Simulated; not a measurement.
**In$_{2}$SiS (I-42d) at 2 levels of theory**

One geometry, relaxed with PBE; plane waves with PAW potentials, scalar-relativistic. No spin polarisation. Gaps are the least over mesh and band path; pressure is positive in compression.

```
CELL_PARAMETERS angstrom
-3.01516 3.01516 6.16896
3.01516 -3.01516 6.16896
3.01516 3.01516 -6.16896
ATOMIC_POSITIONS crystal
In 0.63807 0.62500 0.51307
In 0.11193 0.12500 0.48693
In 0.37500 0.88807 0.01307
In 0.87500 0.36193 0.98693
Si 0.00000 0.00000 0.00000
Si 0.75000 0.25000 0.50000
S 0.50000 0.50000 0.00000
S 0.25000 0.75000 0.50000
```

```json
{"level": "PBE", "cutoff (eV)": "420", "k mesh": "8×8×8", "gap (eV)": "0.39", "pressure (GPa)": "0.0"}
```

What comes out on the same cell with r2SCAN?

```csv
level,cutoff (eV),k mesh,gap (eV),pressure (GPa)
r2SCAN,500,8×8×8,0.80,-1.6
```

It was reached by relaxing an invented guess, and it needn't be the stable form of this composition.

Time and hardware: 4 of the runs behind this (inputs of 8 atoms) needed 22 s to 7.3 min of wall time each, on one thread of Intel Xeon Platinum 8488C (Sapphire Rapids). The hosts were shared with other jobs. The program was a development build.
